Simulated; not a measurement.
What DFT gives for LaBi2BrO4

```
CELL_PARAMETERS angstrom
3.92001 0.00000 0.00000
0.00000 3.92001 0.00000
0.00000 0.00000 9.07101
ATOMIC_POSITIONS crystal
Br 0.00000 0.00000 0.50000
Bi 0.50000 0.50000 0.71940
Bi 0.50000 0.50000 0.28060
O 0.50000 0.00000 0.84700
O 0.00000 0.50000 0.84700
O 0.50000 0.00000 0.15300
O 0.00000 0.50000 0.15300
La 0.00000 0.00000 0.00000
```

The numbers come from plane-wave PAW DFT: PBE, no spin polarisation, 420 eV, 7×7×3 Γ-centred k points, fermi-dirac occupations (width 0.0265 eV). Nothing was relaxed.

Q: Describe some of the short contacts.

A: Bi–O at 2.28 Å: least valence density 0.51 e/Å³ and ELF 0.25 there. O–La at 2.40 Å: least valence density 0.42 e/Å³ and ELF 0.19 there. Br–Bi at 3.41 Å: least valence density 0.11 e/Å³ and ELF 0.12 there, a closed-shell (ionic or weak) contact. Both are smooth PAW fields, read partly inside the augmentation spheres.

Q: Which orbitals make up the band edges?

A: Within 0.7 eV of the edges, the states project mainly on O p (81 %) below the gap and on Bi p (68 %) above it.

Q: Is there a gap, and of what kind?

A: The gap is 1.19 eV, indirect (the least direct gap found is 1.44 eV).

Q: Is it stable against the elements?

A: -1.87 eV an atom against the elements' usual phases (free molecules for gases, crystals otherwise, with no correction for O₂ or N₂), so it is bound against them; other compounds may still compete. Relaxing would lower it.

Q: How is the charge shared?

A: Bader charges in e: La +2.11, Bi +1.73, Br -0.68, O -1.22. In the mean La gives up most and O takes most.

Origin: a known structure type with other elements, at an estimated volume, so it need not be a known compound. Caveats: no spin-orbit coupling, which can shift this gap by tenths of an eV; f levels without a U or exact exchange are poorly placed.

Timing: the run behind this (8 atoms in its input) took 67 s of wall time on one thread (processor not recorded). The program was a development build.
